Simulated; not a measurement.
# Trial structures of NdTe2: starts and ends

Method: DFT PBE, scalar-relativistic, plane waves, PAW, and for the lanthanide a 4f-in-core norm-conserving potential. Settings: cutoff 660 eV, Γ-centred meshes spaced at most about 0.3 Å⁻¹, and about 0.25 Å⁻¹ or finer for metals (2π included), Gaussian smearing. No spin polarisation in the final relaxations.

Each guess was relaxed in cell and atoms at zero pressure, within the symmetry of its start. These are static total energies at zero pressure. Coordination counts Te atoms around Nd (those within 1.25 times the shortest such distance or 1.15 times the sum of covalent radii, 1.27 where that leaves under three).

```json
{"guess": "1", "made from": "PbO2 type", "start group": "P4_2/mnm", "V start (Å³/atom)": "27.6", "end group": "P4_2/mnm (rutile)", "V end (Å³/atom)": "42.5", "coordination at the end": "Nd 6", "gap on mesh (eV)": "0", "E over the lowest end (meV/atom)": "134"}
{"guess": "2", "made from": "ZrIr2 type", "start group": "Fd-3m", "V start (Å³/atom)": "35.7", "end group": "?", "V end (Å³/atom)": "?", "coordination at the end": "?", "gap on mesh (eV)": "?", "E over the lowest end (meV/atom)": "?"}
{"guess": "3", "made from": "random cell", "start group": "P6/mmm", "V start (Å³/atom)": "35.9", "end group": "P6/mmm", "V end (Å³/atom)": "38.1", "coordination at the end": "Nd 2", "gap on mesh (eV)": "0", "E over the lowest end (meV/atom)": "1032"}
{"guess": "4", "made from": "Sn2Ir type", "start group": "Fm-3m", "V start (Å³/atom)": "29.4", "end group": "Fm-3m (fluorite)", "V end (Å³/atom)": "36.1", "coordination at the end": "Nd 8", "gap on mesh (eV)": "0", "E over the lowest end (meV/atom)": "0"}
```

Guess 2 as it starts:

```cif
data_structure
_symmetry_space_group_name_H-M 'Fd-3m:1'
_symmetry_Int_Tables_number 227
_cell_length_a 9.5005
_cell_length_b 9.5005
_cell_length_c 9.5005
_cell_angle_alpha 90.000
_cell_angle_beta 90.000
_cell_angle_gamma 90.000
_cell_volume 857.52
loop_
_atom_site_label
_atom_site_type_symbol
_atom_site_symmetry_multiplicity
_atom_site_Wyckoff_symbol
_atom_site_fract_x
_atom_site_fract_y
_atom_site_fract_z
_atom_site_occupancy
Nd1 Nd 8 b 0.00000 0.00000 0.50000 1
Te1 Te 16 c 0.12500 0.12500 0.12500 1
```

**Question.** Predict the end of this guess and its energy over the lowest end.

**Answer.** It ends in the cubic Laves (C15) type, space group Fd-3m (No. 227), with a = 9.070 Å, 31.1 Å³/atom and no gap. It lies 0.89 eV/atom over the lowest end, above guess 1 and below guess 3. Counting Te atoms around Nd, this end has Nd 12 and the lowest (guess 4) has Nd 8.

```xyz
6
Lattice="0.0000 4.5349 4.5349 4.5349 0.0000 4.5349 4.5349 4.5349 0.0000" Properties=species:S:1:pos:R:3 pbc="T T T"
Nd    0.0000    0.0000    0.0000
Nd    2.2674    2.2674    2.2674
Te    5.6686    5.6686    5.6686
Te    5.6686    3.4012    3.4012
Te    3.4012    3.4012    5.6686
Te    3.4012    5.6686    3.4012
```

The zero of energy is the elements' standard structures at the same level; no fitted shifts are applied.

**Question.** Is the lowest end bound against the elements?

**Answer.** Yes: its formation energy is −1.02 eV/atom. A negative formation energy is needed for stability but isn't enough: competing phases decide.

Weakly bound directions are ill-defined at this level, which has no dispersion term (P6/mmm), and this can change margins and order among such cells. Spin–orbit coupling, which can matter for Te, is left out. In Fm-3m, P6/mmm an odd number of valence electrons (the lanthanide is held trivalent, its 4f shell in the core) allows no gap without spin; another valence of the lanthanide, a larger cell or a magnetic state could open one. The reference form of Te is held partly by dispersion forces, which this level lacks. Cells relaxed within their symmetry can be saddle points. The part of the Crystallography Open Database at hand lists NdTe2 in space group No. 129, which no cell shown has. Some candidate types were left out of the draw beforehand, so a known form may be missing.

The lanthanide is trivalent by construction, without f bands, f moments or other valences. The reference runs of the other elements, and any phases without the lanthanide, used 420 eV, which shifts energies against them by under 10 meV/atom. The lanthanide's reference is the lowest of its hcp, dhcp and fcc cells.

Timing: 4 of the runs behind this (PBE cell relaxation; inputs of 3 to 6 atoms) took 46 s to 6.3 min of wall time each, on one thread of Arm Neoverse V1. Launch command: `dft run input.yaml --threads 1 --pin off --max-ram 2560MiB --backend cpu --events-out ev --progress --plain --runs-dir out`. The hosts were shared, so the times are rough. The program was a development build.
